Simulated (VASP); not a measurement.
The system is Mo2Se3S.

```
Mo Se S
1.0
     3.26551    0.00000    0.00000
    -1.63275    2.82801    0.00000
     0.00000    0.00000   12.69931
Mo Se S
2 3 1
Direct
  0.33333 0.66667 0.25000
  0.66667 0.33333 0.75000
  0.33333 0.66667 0.62300
  0.66667 0.33333 0.12300
  0.33333 0.66667 0.87700
  0.66667 0.33333 0.37700
```

The cell was built by a generator and needn't be a form met in nature.

* Program: VASP 6.6.1
* Task: relaxation of cell and atoms
* Functional: PBE
* Dispersion: D3(BJ)
* Potentials or basis: VASP PAW PBE potentials, release 64 (Mo_sv, Se, S)
* Cutoff: 600 eV
* k mesh: 9 × 9 × 2
* Occupations: gaussian, width 0.03 eV
* Spin: no spin polarisation

At the start: pressure 1.9 GPa; volume 19.55 Å³/atom.

Problem. Where does the relaxation end?

Solution. Over 43 steps the energy falls by 35.0 meV/atom and the volume is 19.10 Å³/atom (-2.3 %); space group P3m1 (No. 156, to 0.05 Å).

The path:
```tsv
step	energy change (eV)	largest force (eV/Å)	pressure (GPa)	volume (Å³)
1	0.0000	2.4710	1.86	117.28
3	-0.1656	0.4740	-2.17	119.19
5	-0.1910	0.4017	0.19	116.95
7	-0.2004	0.1018	0.04	116.59
9	-0.2026	0.0928	-0.67	116.65
11	-0.2048	0.1509	-0.46	116.15
13	-0.2073	0.1812	-0.05	115.21
15	-0.2088	0.0824	-0.03	114.78
17	-0.2090	0.0298	0.00	114.64
19	-0.2091	0.0300	0.05	114.60
21	-0.2095	0.0307	0.07	114.53
23	-0.2095	0.0304	0.08	114.50
25	-0.2097	0.0158	-0.03	114.53
27	-0.2098	0.0227	-0.17	114.57
29	-0.2100	0.0277	0.02	114.33
31	-0.2100	0.0257	-0.04	114.42
33	-0.2100	0.0275	0.00	114.35
35	-0.2100	0.0130	0.06	114.34
37	-0.2101	0.0202	0.00	114.45
39	-0.2101	0.0258	-0.06	114.52
41	-0.2101	0.0131	-0.04	114.57
43	-0.2101	0.0092	-0.03	114.61
```

Final structure:
```xyz
6
Lattice="3.2454 0.0000 0.0000 -1.6227 2.8106 0.0000 0.0000 0.0000 12.5648" Properties=species:S:1:pos:R:3 pbc="T T T"
Mo    0.0000    1.8737    3.2313
Mo    1.6227    0.9369    9.3951
Se    0.0000    1.8737    7.7065
Se    1.6227    0.9369    1.5304
Se    0.0000    1.8737   11.0806
S     1.6227    0.9369    4.7505
```

Timing: the PBE+D3(BJ) cell relaxation behind this (6 atoms in its input) took 21 min of wall time on 4 MPI ranks of Intel Xeon Platinum 8259CL (Skylake/Cascade Lake). The command was `mpirun -np 4 vasp_std > vasp.out`. The host was shared with other jobs, which can slow a run.
